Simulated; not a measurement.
## Trial structures of Mg₂O: starts and ends

Theory: DFT PBE, scalar-relativistic, plane waves, PAW. All cells share a 420 eV cutoff and Γ-centred k meshes spaced about 0.3 Å⁻¹ or finer (0.25 for metals, 2π included). No spin polarisation in the final relaxations.

Each guess was relaxed in cell and atoms at zero pressure, within the symmetry of its start. Temperature and zero-point effects are left out. Coordination counts O atoms around Mg (those within 1.25 times the shortest such distance or 1.15 times the sum of covalent radii; a plus sign parts nearer from farther groups; the shortest distance is added where it is long for a bond; a slash parts the counts of unlike sites).

```csv
guess,made from,start group,V start (Å³/atom),end group,V end (Å³/atom),coordination at the end,gap on mesh (eV),E over the lowest end (meV/atom)
1,a cell proposed by chemical analogy,P-3m1,13.7,P-3m1,13.8,Mg 3/6/6+6 from 4.2 Å,0,0
2,random cell,P1,17.7,P-4m2,16.5,Mg 2,0,151
3,a cell proposed by chemical analogy,P4/nmm,13.7,P4/nmm,13.7,Mg 1/5,0,49
4,a cell proposed by chemical analogy,R-3m,13.7,?,?,?,?,?
5,a cell proposed by chemical analogy,P-3m1,13.7,P-3m1 (anti-cadmium iodide),13.9,Mg 3,0,72
```

Guess 4 as it starts:

Space group R-3m:H (No. 166). a = 3.100 Å, b = 3.100 Å, c = 14.800 Å, α = 90.00°, β = 90.00°, γ = 120.00°
```
atom  site  symmetry       x       y       z
  Mg    6c        3m  0.6667  0.3333  0.0803
   O    3a       -3m  0.0000  0.0000  0.0000
```

**Question.** Fill in the missing row: what does this guess relax into, and where does it rank?

**Answer.** It ends in the anti-cadmium chloride type, space group R-3m (No. 166), with a = 3.076 Å, c = 15.097 Å, 13.7 Å³/atom and no gap. It lies 87 meV/atom over the lowest end, above guess 5 and below guess 2. Counting O atoms around Mg, this end has Mg 3 and the lowest (guess 1) has Mg 3/6/6+6 from 4.2 Å.

```
CELL_PARAMETERS angstrom
1.53788 0.88789 5.03231
-1.53788 0.88789 5.03231
0.00000 -1.77579 5.03231
ATOMIC_POSITIONS crystal
Mg 0.74935 0.74935 0.74935
Mg 0.25065 0.25065 0.25065
O 0.00000 0.00000 0.00000
```

Energies over the elements count from the elements' standard structures at the same level (O₂ as a molecule), with no fitted energy shifts.

**Question.** Is the lowest end bound against the elements?

**Answer.** Yes: its formation energy is −1.65 eV/atom. A negative formation energy is needed for stability but isn't enough: competing phases decide.

For metals, differences of a few meV/atom aren't resolved. Cells relaxed within their symmetry can be saddle points. A lower structure may well exist outside this small set. Some types were kept out of the candidates beforehand, so the set may lack a known form.

Run times: 10 of the runs behind this (PBE cell relaxation; inputs of 3 to 6 atoms) needed 17 s to 2.3 min of wall time each (median 56 s), on one thread of Intel Xeon at 2.5 GHz (Skylake/Cascade Lake). Launch command: `dft run input.yaml --threads 1 --pin off --max-ram 2560MiB --backend cpu --events-out ev --progress --plain --runs-dir out`. The hosts were shared with other jobs. The program was a development build.
